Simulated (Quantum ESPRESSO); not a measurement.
**WS2: phonons with PBE**

Slab: WS2, a slab with vacuum.

```
W S
1.0
     3.19000    0.00000    0.00000
    -1.59500    2.76262    0.00000
     0.00000    0.00000   20.00000
W S
1 2
Cartesian
  0.0000 1.8417 10.0000
  1.5950 0.9209 11.5600
  1.5950 0.9209 8.4400
```

```yaml
Program: Quantum ESPRESSO 7.5
Task: phonons
Functional: PBE
Potentials_or_basis: GBRV 1.5 PBE
Cutoff: 762 eV
Density_cutoff: 6095 eV
k_mesh: 10 × 10 × 1
Occupations: fermi-dirac, width 0.05 eV
Spin: no spin polarisation
Mixing_beta: 0.5
Most_SCF_iterations: 120
SCF_threshold: 6e-10 Ry
```

- Band gap on the k mesh: 2.03 eV, indirect (least direct gap 2.15 eV)
- Electronic dielectric tensor (diagonal): 4.92, 4.92, 1.34
- Born charges (mean of the diagonal): W -0.34; S +0.17 e
- Highest phonon frequency at Γ, LO-TO splitting left out: 426 cm⁻¹
- Static dielectric tensor (diagonal): 4.93, 4.93, 1.34

Step by step:
```tsv
step	energy change (eV)	largest force (eV/Å)	pressure (GPa)
1	0.0000	0.2306	0.34
2	-0.0017	0.1361	0.19
3	-0.0026	0.0331	0.02
4	-0.0027	0.0003	-0.03
5	-0.0027	0.0002	-0.03
```

Final structure:
```yaml
crystal:
  lattice:
    - [3.19000, 0.00000, 0.00000]
    - [-1.59500, 2.76262, 0.00000]
    - [0.00000, 0.00000, 20.00000]
  atoms:
    - { symbol: W, position: [0.33333, 0.66667, 0.50000] }
    - { symbol: S, position: [0.66667, 0.33333, 0.57858] }
    - { symbol: S, position: [0.66667, 0.33333, 0.42142] }
```

Levels at points of the mesh, in eV from the valence-band top:
| k point | band 9 | band 10 | band 11 | band 12 | band 13 | band 14 | band 15 | band 16 | band 17 | band 18 |
| --- | --- | --- | --- | --- | --- | --- | --- | --- | --- | --- |
| (0.00, 0.00, 0.00) | -2.80 | -2.06 | -1.58 | -1.58 | 0.00 | 2.90 | 2.90 | 3.05 | 3.05 | 4.96 |
| (0.00, -0.50, 0.00) | -4.35 | -3.35 | -2.08 | -1.24 | -0.88 | 2.86 | 3.30 | 4.06 | 4.72 | 5.10 |

Phonon frequencies in cm⁻¹ (negative: imaginary):
```csv
q point,frequencies
"(0.000, 0.000, 0.000)",1 1 2 287 287 344 344 407 426
```

Electronic dielectric tensor:
```
4.92 0.00 0.00
0.00 4.92 0.00
0.00 0.00 1.34
```

Born effective charge tensors (e):
atom 1, W
```
-0.48  0.00  0.00
 0.00 -0.48  0.00
 0.00  0.00 -0.06
```
atom 2, S
```
0.24 0.00 0.00
0.00 0.24 0.00
0.00 0.00 0.03
```
atom 3, S
```
0.24 0.00 0.00
0.00 0.24 0.00
0.00 0.00 0.03
```

Optical modes at Γ, degenerate ones joined, polar ones without the macroscopic field:
| cm⁻¹ | components | symmetry | active in | IR intensity, summed ((D/Å)²/amu) |
| --- | --- | --- | --- | --- |
| 287 | 2 | E'' | Raman | 0.00 |
| 344 | 2 | E' | IR and Raman | 0.22 |
| 407 | 1 | A'1 | Raman | 0.00 |
| 426 | 1 | A''2 | IR | 0.00 |

Static dielectric tensor, electrons and zone-centre modes:
```
4.93 0.00 0.00
0.00 4.93 0.00
0.00 0.00 1.34
```

Run time: 47 min on 1 thread of AMD EPYC 7R43 64-Core Processor (Zen 3), with other jobs on the host, peak memory 1.3 GiB.

Caveat: the mesh is thin for the dielectric tensor, Born charges and intensities, which usually come out too large; on a mesh that holds Γ this program's dielectric tensor can be off by some percent beyond the error of the mesh; spin-orbit coupling is left out, which moves the levels of the heavy elements. PBE gaps usually lie below the measured ones, often by a third to a half.
